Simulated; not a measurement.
**Ionic part of the dielectric constant of LiBr, mode by mode**

These are results of DFT PBE, scalar-relativistic, plane waves, PAW, not measurements. Settings: 420 eV plane-wave cutoff, Γ-centred 4×4×4 mesh, fixed occupations. No spin polarisation. Phonons by linear response, acoustic sum rule imposed.

Space group Fddd (No. 70), orthorhombic, a = 8.472 Å, b = 10.351 Å, c = 11.575 Å. Around Li lie 4 Br at 2.53–2.57 Å; around Br lie 4 Li at 2.53–2.57 Å.

The structure comes from a generated guess, relaxed at this level; another structure or a mixture of phases may lie lower. Modes under 40 cm⁻¹ are poorly fixed.

The primitive cell has V = 253.76 Å³ and ε∞,yy = 2.293. Each polar mode adds Δε = (4.92064×10⁷/V)·S/ν² along y, with S its oscillator strength in e²/amu, ν in cm⁻¹ and V in Å³.

Question: From these modes, find each Δε and ε0,yy.
| ν (cm⁻¹) | S_yy (e²/amu) |
| --- | --- |
| 266.09 | 0.4468 |
| 302.65 | 0.1329 |

Answer:
| ν (cm⁻¹) | Δε |
| --- | --- |
| 266.09 | 1.22 |
| 302.65 | 0.28 |

The sum is 1.50, so ε0,yy = 3.79; the run's tensor has 3.80.

Question: Where do the longitudinal modes lie for a wave vector along y?

Answer: At 291.39, 355.69 cm⁻¹. The Lyddane–Sachs–Teller product Π(ν_LO/ν_TO)² = 1.66 agrees with ε0/ε∞ = 1.66.

Run time: the PBE phonon run behind this needed 5.8 min on one thread of Arm Neoverse V1, with a peak memory of 1.5 GiB. Command: `dft run input.yaml --threads 1 --pin off --max-ram 2560MiB --backend cpu --events-out ev --progress --plain --runs-dir out`. The host was shared with other jobs. The program was a development build.
